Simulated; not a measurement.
# Trial structures of CoSb2O4: starts and ends

The calculation used DFT PBE, scalar-relativistic, plane waves, PAW. All cells share a 420 eV cutoff and Γ-centred k meshes spaced about 0.3 Å⁻¹ or finer (0.25 for metals, 2π included). Collinear spin in cells that started with moments and kept them past the coarse steps, no spin elsewhere.

Each guess was relaxed in cell and atoms at zero pressure, within the symmetry of its start. All energies are static (0 K, no zero-point motion). Coordination counts O atoms around Co and Sb (those within 1.25 times the shortest such distance or 1.15 times the sum of covalent radii; the shortest distance is added where it is long for a bond).

| guess | made from | start group | V start (Å³/atom) | end group | V end (Å³/atom) | coordination at the end | gap on mesh (eV) | largest moment (μB) | E over the lowest end (meV/atom) |
| --- | --- | --- | --- | --- | --- | --- | --- | --- | --- |
| 1 | ZnGa2S4 type | P-42m | 15.1 | ? | ? | ? | ? | ? | ? |
| 2 | ErV2Ga4 type | I4/mmm | 13.7 | I4/mmm | 13.7 | Co 4, Sb 8 from 2.5 Å | 0 | 0.9 | 104 |
| 3 | random cell | Fmmm | 18.5 | Fmmm | 15.5 | Co 4, Sb 4 | 0 | 1.2 | 0 |
| 4 | random cell | P4/mmm | 15.9 | P4/mmm | 13.5 | Co 4, Sb 8 from 2.5 Å | 0 | 0.9 | 94 |
| 5 | random cell | P4mm | 16.6 | P4mm | 23.4 | Co 4, Sb 2 | 0 | 1.1 | 114 |

Guess 1 as it starts:

Space group P-42m (No. 111). a = 4.680 Å, b = 4.680 Å, c = 4.837 Å, α = 90.00°, β = 90.00°, γ = 90.00°
```json
{"atom": "Co", "site": "1a", "symmetry": "-42m", "x": "0.0000", "y": "0.0000", "z": "0.0000"}
{"atom": "Sb", "site": "2f", "symmetry": "222.", "x": "0.0000", "y": "0.5000", "z": "0.5000"}
{"atom": "O", "site": "4n", "symmetry": "..m", "x": "0.7377", "y": "0.7377", "z": "0.2448"}
```

Question: Predict the end of this guess and its energy over the lowest end.

Answer: It ends in space group P-42m (No. 111), with a = 5.690 Å, c = 3.412 Å, 15.8 Å³/atom and no gap; its coordination is Co 4, Sb 4, with moments up to 2.3 μB. It lies 63 meV/atom over the lowest end, above guess 3 and below guess 4. Counting O atoms around Co and Sb, this end and the lowest (guess 3) both have Co 4, Sb 4. The lowest (guess 3) holds Sb–Sb chains (shortest 3.02 Å); in this end the shortest Sb–Sb distance is 3.41 Å, near bonding range too.

Space group P-42m (No. 111). a = 5.690 Å, b = 5.690 Å, c = 3.412 Å, α = 90.00°, β = 90.00°, γ = 90.00°
```csv
atom,site,symmetry,x,y,z
Co,1a,-42m,0.0000,0.0000,0.0000
Sb,2f,222.,0.0000,0.5000,0.5000
O,4n,..m,0.7776,0.7776,0.2439
```

The zero of energy is the elements' standard structures at the same level (O₂ as a molecule); no fitted shifts are applied.

Question: Is the lowest end bound against the elements?

Answer: Yes: its formation energy is −0.82 eV/atom. Whether it is stable depends on the other phases of the system, which aren't compared here.

The k mesh leaves some 4 meV/atom of noise in the energy of each metallic cell. No dispersion correction is applied, so the spacing and binding between layers, chains or molecules are poorly described (P4mm), and this can change margins and order among such cells. Spin–orbit coupling, which can matter for Sb, is left out. In such compounds of Co a zero gap at this level may well be an artefact, since no Hubbard U is applied. Another magnetic order may lie lower. Cells relaxed within their symmetry can be saddle points. A lower structure may well exist outside this small set. Some candidate types were left out of the draw beforehand, so a known form may be missing.

Time and hardware: 10 of the runs behind this (inputs of 7 atoms; 1 unconverged or failed) lasted 66 s to 12 min of wall time each (median 3.3 min), on one thread of Arm Neoverse V1. Launch command: `dft run input.yaml --threads 1 --pin off --max-ram 2560MiB --backend cpu --events-out ev --progress --plain --runs-dir out`. The hosts were shared, so the times are rough. The program was a development build.
